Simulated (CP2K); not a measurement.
## TiSe in CP2K: the effect of functional

The system is TiSe.

```
CELL_PARAMETERS angstrom
3.40340 0.00000 0.00000
0.00000 3.40340 0.00000
0.00000 0.00000 3.40340
ATOMIC_POSITIONS crystal
Ti 0.00000 0.00000 0.00000
Se 0.50000 0.50000 0.50000
```

The cell comes from a database or a generator and needn't be the stable form of this composition.

Alike in all runs:

```yaml
Program: CP2K 2026.2
Potentials_or_basis: POTENTIAL_UZH Ti GTH-PBE-q12, Se GTH-PBE-q6; TZVP-MOLOPT-PBE-GTH basis
Density_cutoff: 9184 eV
k_mesh: 8 × 8 × 8
Occupations: fermi-dirac, width 0.05 eV
Spin: no spin polarisation
```

| functional | pressure (GPa) |
| --- | --- |
| PBE | -13.7 |
| LDA | ? |
| PBEsol | -17.2 |
| BEEF-vdW | -12.4 |
| HLE16 | -25.2 |
| optB88-vdW | -12.8 |
| HLE17 | -17.7 |

Question: What does the run with functional LDA give?

Answer: Pressure -19.1 GPa.

Caveats: the basis of atomic orbitals isn't converged, which shifts pressures, moduli and gaps; the potentials were made for another functional, which shifts forces and pressure (some runs); the potentials were made for a functional far from this one (some runs).

Wall-clock times with 2 atoms in the input: LDA band structure, 33 s; PBE single point, 35 s; PBEsol band structure, 36 s; optB88-vdW single point, 37 s; BEEF-vdW single point, 37 s; HLE16 single point, 37 s; HLE17 band structure, 80 s. They ran on one thread of Arm Neoverse V2. This isn't a like-for-like benchmark. The hosts were shared, so the times are rough.
